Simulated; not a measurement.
## Two states of NiO

```
CELL_PARAMETERS angstrom
2.09805 2.09805 0.00000
-2.09805 2.09805 0.00000
0.00000 0.00000 4.19611
ATOMIC_POSITIONS crystal
Ni 0.00000 0.00000 0.00000
Ni 0.50000 0.50000 0.50000
O 0.00000 0.00000 0.50000
O 0.50000 0.50000 0.00000
```

Single point with r2SCAN, with U_eff = 3.82 eV on Ni d (all-electron-ortho-atomic projectors). Cutoff 500 eV, PAW datasets, 7×7×5 Γ-centred k mesh, fermi-dirac filling (width 0.1 eV).

State A: Ni1 up, Ni2 down (collinear spin). State B: Ni1 up, Ni2 up (collinear spin).

Problem. Which state is lower, and how do they differ?

Solution. State B is lower by 6.8 meV an atom at zero smearing.

| state | free energy (meV/atom) | largest moment in a small sphere (μB) | net moment (μB/cell) | gap on mesh (eV) | pressure (GPa) | largest force (eV/Å) |
| --- | --- | --- | --- | --- | --- | --- |
| A | 6.8 | 1.75 | 0.00 | 2.90 | 2.2 | 0.00 |
| B | 0.0 | 1.74 | 4.00 | 2.73 | 2.1 | 0.00 |

Origin: a known structure type with other elements, at an estimated volume, so it need not be a known compound. Caveats: gaps of Fe, Co and Ni magnets come out low on these datasets; an odd or shifted mesh can miss the band edges, so this level's true gap may be smaller.

Of two timed runs behind this (inputs of 4 atoms), the shorter needed 21 s of wall time and the longer 26 s, on one thread (processor not recorded). The program was a development build.
